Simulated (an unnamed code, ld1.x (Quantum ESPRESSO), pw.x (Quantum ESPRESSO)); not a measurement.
**From atom to crystal: RRKJ potential for zirconium (Zr)**

* Element: zirconium
* Generator: ld1.x (Quantum ESPRESSO) 7.5
* Type: norm-conserving RRKJ (Kleinman–Bylander form)
* Functional: PBE
* Relativity: scalar-relativistic
* Frozen core: [Kr]
* Valence charge: 4
* Reference configuration: 4d2 5s2 5p0
* Partial waves: 5s (bound): rc 3.25 bohr; 5p (bound, empty): rc 3.70 bohr; 4d (bound): rc 1.90 bohr
* Local potential: all-electron potential smoothed inside 3.65 bohr (lloc = -2)
* Core correction: none
* rho0: 0.01

Crystal test: sc Zr in pw.x 7.5, no spin, 11³ k-points, Fermi–Dirac smearing 0.01 Ry, cutoffs 45/180 Ry. The reference is all-electron LAPW (unnamed code) with the same functional, mesh and smearing; V0 and B0 come from Birch–Murnaghan fits to the pressures at five volumes. Errors are pseudo minus all-electron; Δ is the rms difference of the E(V) curves that follow from these fits, minima aligned, over ±6 % about the mean V0. Mesh and smearing are coarse, so the numbers serve the comparison and aren't converged zero-temperature values; the lattice is a test structure that the element need not adopt.

All-electron: a0 = 2.917 Å (V0 = 24.83 Å³/atom), B0 = 65.9 GPa.

**Question.** How far does the potential miss the all-electron equation of state?

**Answer.** mean pressure error (GPa): +5.46. The pressure does not cross zero within the volumes sampled, so no fit is given. The largest radius (3.70 bohr) exceeds half the bond length (2.76 bohr), so the spheres overlap, which is one possible source of error among others. This is a poor potential for the solid.

| V (Å³/atom) | P all-electron (GPa) | P pseudo (GPa) |
| --- | --- | --- |
| 23.789 | 3.03 | 9.03 |
| 24.415 | 1.13 | 6.86 |
| 25.041 | -0.56 | 4.90 |
| 25.667 | -2.07 | 3.12 |
| 26.293 | -3.42 | 1.51 |

**Question.** At the middle volume, how do free energy and pressure move when the wave cutoff is lowered (ecutrho kept at four times it)?

**Answer.**

| cutoff (Ry) | shift of F (meV/atom) | shift of P (GPa) |
| --- | --- | --- |
| 20 | +681.2 | -15.10 |
| 27 | +49.0 | -2.17 |
| 36 | +1.2 | +0.03 |

The run at the middle volume (56 k-points, 8 iterations) took about 4.4 s on one core of a shared host (Neoverse-V1, 32 threads, 247 GiB, load 50).
